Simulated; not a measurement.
## Which arrangement of a defect in rocksalt LiF is lowest?

Calculated with an electronic-structure code (density functional theory, PAW, plane waves); no spin–orbit coupling unless a column names it. Supercell F32Li33, charge −1, a = 8.015 Å, b = 8.015 Å, c = 8.015 Å, α = 90.00°, β = 90.00°, γ = 90.00°, the single k point (¼, ¼, ¼) without its symmetry partners. All starts hold the same atoms, so total energies compare directly. Each was relaxed with PBEsol in a fixed cell; other functionals are single points on PBEsol atoms.

Starts (places in fractions of the cell):
- start 1: Li started in the widest void at (0.125, 0.375, 0.375)
- start 2: an added Li started as a split pair with a F atom at (0.250, 0.500, 0.500)
- start 3: an added Li started as a split pair with a Li atom at (0.500, 0.500, 0.500)

Problem. Which start is likely to end lowest, and by about how much?

Solution. PBEsol: start 1, start 3 (one structure), by 0.47 eV over the next; HSE06: start 1, start 3 (one structure), by 0.59 eV over the next.

```csv
start,PBEsol energy above the lowest (eV),HSE06 energy above the lowest (eV),"moment (μB; PBEsol, HSE06)",nearest atoms at the end (Å)
start 1,0.02,0.01,0 (no spin),"F 1.87, F 1.87, F 1.95, Li 2.23"
start 2,0.47,0.59,0 (no spin),"F 1.84, F 1.85, F 1.93, F 1.94"
start 3,0.00,0.00,0 (no spin),"F 1.87, F 1.87, F 1.94, Li 2.23"
```

The functionals agree on the lowest. By HSE06 the Boltzmann weight of the second against the lowest is about 0.001 at 1000 K, before site counts and vibrations. In start 1, start 3 an atom moved over 1.2 Å, so the end is another structure than the start's name says. Two or more spare electrons ran without spin, so states with unpaired spins weren't tried; where they sit decides much of these differences.

Nearest atoms count from the first placed atom, else from the first vacant site. Each end is a point of small forces, not tested as a minimum, and a lower structure may exist that no start reached.

Wall time of the runs with 65 atoms in the input: PBEsol relaxation (3 runs), 6.3 s to 1.8 min each on 7 to 8 threads, plus one NVIDIA GB200 GPU for one of the runs; HSE06 single point (3 runs), 7.9 to 86 s each on 7 to 8 threads, plus one NVIDIA GB200 GPU for one of the runs. They ran on 7 to 8 threads of Arm Neoverse V2, plus one NVIDIA GB200 GPU for 2 of the runs. Launch command of the longest: `dft run in.yaml --threads 7 --pin off --max-ram 13300MiB --runs-dir r --events-out ev --progress --plain`. This isn't a like-for-like benchmark. The hosts were shared with other jobs. The program was a development build.
